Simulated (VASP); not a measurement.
# Fe: drag along a line

Fe, slab, 13 atoms in the cell. PBE, constrained relaxations along a path; PAW potentials Fe (PBE set).

Path: drag along a line, Fe hops from a hollow site to the next hollow site of Fe(100).

## Input

INCAR:
```
PREC = Normal
ENCUT = 300
EDIFF = 1E-6
ISMEAR = 1
SIGMA = 0.1
LREAL = False
LASPH = True
NELM = 100
ALGO = Normal
LWAVE = False
LCHARG = False
ISPIN = 2
MAGMOM = 3 3 3 3 3 3 3 3 3 3 3 3 3
LMAXMIX = 4
IBRION = 2
NSW = 60
ISIF = 2
EDIFFG = -0.03
POTIM = 0.5
KPAR = 2
```

KPOINTS:
```
k-points
0
Gamma
  3 3 1
```

POSCAR.step1:
```
Fe
1.0
    5.7720000000      0.0000000000      0.0000000000
    0.0000000000      5.7720000000      0.0000000000
    0.0000000000      0.0000000000     18.0560000000
Fe
13
Selective dynamics
Direct
    0.0000000000      0.0000000000      0.3322995126  F F F
    0.5000000000      0.0000000000      0.3322995126  F F F
    0.0000000000      0.5000000000      0.3322995126  F F F
    0.5000000000      0.5000000000      0.3322995126  F F F
    0.2500000000      0.2500000000      0.4122175454  T T T
    0.7500000000      0.2500000000      0.4122175454  T T T
    0.2500000000      0.7500000000      0.4122175454  T T T
    0.7500000000      0.7500000000      0.4122175454  T T T
    0.0000000000      0.0000000000      0.4921355782  T T T
    0.5000000000      0.0000000000      0.4921355782  T T T
    0.0000000000      0.5000000000      0.4921355782  T T T
    0.5000000000      0.5000000000      0.4921355782  T T T
    0.2500000000      0.2500000000      0.5802124651  F T T
```

POSCAR.step2:
```
Fe
1.0
    5.7720000000      0.0000000000      0.0000000000
    0.0000000000      5.7720000000      0.0000000000
    0.0000000000      0.0000000000     18.0560000000
Fe
13
Selective dynamics
Direct
    0.0000000000      0.0000000000      0.3322995126  F F F
    0.5000000000      0.0000000000      0.3322995126  F F F
    0.0000000000      0.5000000000      0.3322995126  F F F
    0.5000000000      0.5000000000      0.3322995126  F F F
    0.2500000000      0.2500000000      0.4122175454  T T T
    0.7500000000      0.2500000000      0.4122175454  T T T
    0.2500000000      0.7500000000      0.4122175454  T T T
    0.7500000000      0.7500000000      0.4122175454  T T T
    0.0000000000      0.0000000000      0.4921355782  T T T
    0.5000000000      0.0000000000      0.4921355782  T T T
    0.0000000000      0.5000000000      0.4921355782  T T T
    0.5000000000      0.5000000000      0.4921355782  T T T
    0.1500000000      0.2500000000      0.5802124651  F T T
```

POSCAR.step3:
```
Fe
1.0
    5.7720000000      0.0000000000      0.0000000000
    0.0000000000      5.7720000000      0.0000000000
    0.0000000000      0.0000000000     18.0560000000
Fe
13
Selective dynamics
Direct
    0.0000000000      0.0000000000      0.3322995126  F F F
    0.5000000000      0.0000000000      0.3322995126  F F F
    0.0000000000      0.5000000000      0.3322995126  F F F
    0.5000000000      0.5000000000      0.3322995126  F F F
    0.2500000000      0.2500000000      0.4122175454  T T T
    0.7500000000      0.2500000000      0.4122175454  T T T
    0.2500000000      0.7500000000      0.4122175454  T T T
    0.7500000000      0.7500000000      0.4122175454  T T T
    0.0000000000      0.0000000000      0.4921355782  T T T
    0.5000000000      0.0000000000      0.4921355782  T T T
    0.0000000000      0.5000000000      0.4921355782  T T T
    0.5000000000      0.5000000000      0.4921355782  T T T
    0.0750000000      0.2500000000      0.5802124651  F T T
```

POSCAR.step4:
```
Fe
1.0
    5.7720000000      0.0000000000      0.0000000000
    0.0000000000      5.7720000000      0.0000000000
    0.0000000000      0.0000000000     18.0560000000
Fe
13
Selective dynamics
Direct
    0.0000000000      0.0000000000      0.3322995126  F F F
    0.5000000000      0.0000000000      0.3322995126  F F F
    0.0000000000      0.5000000000      0.3322995126  F F F
    0.5000000000      0.5000000000      0.3322995126  F F F
    0.2500000000      0.2500000000      0.4122175454  T T T
    0.7500000000      0.2500000000      0.4122175454  T T T
    0.2500000000      0.7500000000      0.4122175454  T T T
    0.7500000000      0.7500000000      0.4122175454  T T T
    0.0000000000      0.0000000000      0.4921355782  T T T
    0.5000000000      0.0000000000      0.4921355782  T T T
    0.0000000000      0.5000000000      0.4921355782  T T T
    0.5000000000      0.5000000000      0.4921355782  T T T
    0.0000000000      0.2500000000      0.5802124651  F T T
```

POSCAR.step5:
```
Fe
1.0
    5.7720000000      0.0000000000      0.0000000000
    0.0000000000      5.7720000000      0.0000000000
    0.0000000000      0.0000000000     18.0560000000
Fe
13
Selective dynamics
Direct
    0.0000000000      0.0000000000      0.3322995126  F F F
    0.5000000000      0.0000000000      0.3322995126  F F F
    0.0000000000      0.5000000000      0.3322995126  F F F
    0.5000000000      0.5000000000      0.3322995126  F F F
    0.2500000000      0.2500000000      0.4122175454  T T T
    0.7500000000      0.2500000000      0.4122175454  T T T
    0.2500000000      0.7500000000      0.4122175454  T T T
    0.7500000000      0.7500000000      0.4122175454  T T T
    0.0000000000      0.0000000000      0.4921355782  T T T
    0.5000000000      0.0000000000      0.4921355782  T T T
    0.0000000000      0.5000000000      0.4921355782  T T T
    0.5000000000      0.5000000000      0.4921355782  T T T
   -0.0750000000      0.2500000000      0.5802124651  F T T
```

POSCAR.step6:
```
Fe
1.0
    5.7720000000      0.0000000000      0.0000000000
    0.0000000000      5.7720000000      0.0000000000
    0.0000000000      0.0000000000     18.0560000000
Fe
13
Selective dynamics
Direct
    0.0000000000      0.0000000000      0.3322995126  F F F
    0.5000000000      0.0000000000      0.3322995126  F F F
    0.0000000000      0.5000000000      0.3322995126  F F F
    0.5000000000      0.5000000000      0.3322995126  F F F
    0.2500000000      0.2500000000      0.4122175454  T T T
    0.7500000000      0.2500000000      0.4122175454  T T T
    0.2500000000      0.7500000000      0.4122175454  T T T
    0.7500000000      0.7500000000      0.4122175454  T T T
    0.0000000000      0.0000000000      0.4921355782  T T T
    0.5000000000      0.0000000000      0.4921355782  T T T
    0.0000000000      0.5000000000      0.4921355782  T T T
    0.5000000000      0.5000000000      0.4921355782  T T T
   -0.1500000000      0.2500000000      0.5802124651  F T T
```

POSCAR.step7:
```
Fe
1.0
    5.7720000000      0.0000000000      0.0000000000
    0.0000000000      5.7720000000      0.0000000000
    0.0000000000      0.0000000000     18.0560000000
Fe
13
Selective dynamics
Direct
    0.0000000000      0.0000000000      0.3322995126  F F F
    0.5000000000      0.0000000000      0.3322995126  F F F
    0.0000000000      0.5000000000      0.3322995126  F F F
    0.5000000000      0.5000000000      0.3322995126  F F F
    0.2500000000      0.2500000000      0.4122175454  T T T
    0.7500000000      0.2500000000      0.4122175454  T T T
    0.2500000000      0.7500000000      0.4122175454  T T T
    0.7500000000      0.7500000000      0.4122175454  T T T
    0.0000000000      0.0000000000      0.4921355782  T T T
    0.5000000000      0.0000000000      0.4921355782  T T T
    0.0000000000      0.5000000000      0.4921355782  T T T
    0.5000000000      0.5000000000      0.4921355782  T T T
   -0.2500000000      0.2500000000      0.5802124651  F T T
```

Commands (each step's output is kept before the next begins):
```
cat potpaw_PBE.64/Fe/POTCAR > POTCAR
cp POSCAR.step1 POSCAR
mpirun -np 8 vasp_std > vasp.out
cp POSCAR.step2 POSCAR
mpirun -np 8 vasp_std > vasp.out
cp POSCAR.step3 POSCAR
mpirun -np 8 vasp_std > vasp.out
cp POSCAR.step4 POSCAR
mpirun -np 8 vasp_std > vasp.out
cp POSCAR.step5 POSCAR
mpirun -np 8 vasp_std > vasp.out
cp POSCAR.step6 POSCAR
mpirun -np 8 vasp_std > vasp.out
cp POSCAR.step7 POSCAR
mpirun -np 8 vasp_std > vasp.out
```

## Result

- Barrier (eV): 1.095
- Ionic steps, all stages: 159
- Electronic steps, all stages: 3829

Energy along the pull:

| Share of the way | Energy above the start (eV) |
|---|---|
| 0 | 0.000 |
| 0.2 | 0.366 |
| 0.35 | 0.853 |
| 0.5 | 1.095 |
| 0.65 | 0.853 |
| 0.8 | 0.366 |
| 1 | 0.000 |

The slab is body-centred cubic Fe(100), in-plane cell 5.77 × 5.77 Å, with 3 × 3 k points.

Limits: the adatom repeats in each 2 x 2 surface cell, and the slab has three layers.

VASP 6.6.1 took 6018 s on 8 cores (Intel Xeon 6975P-C (Granite Rapids)), a shared host.
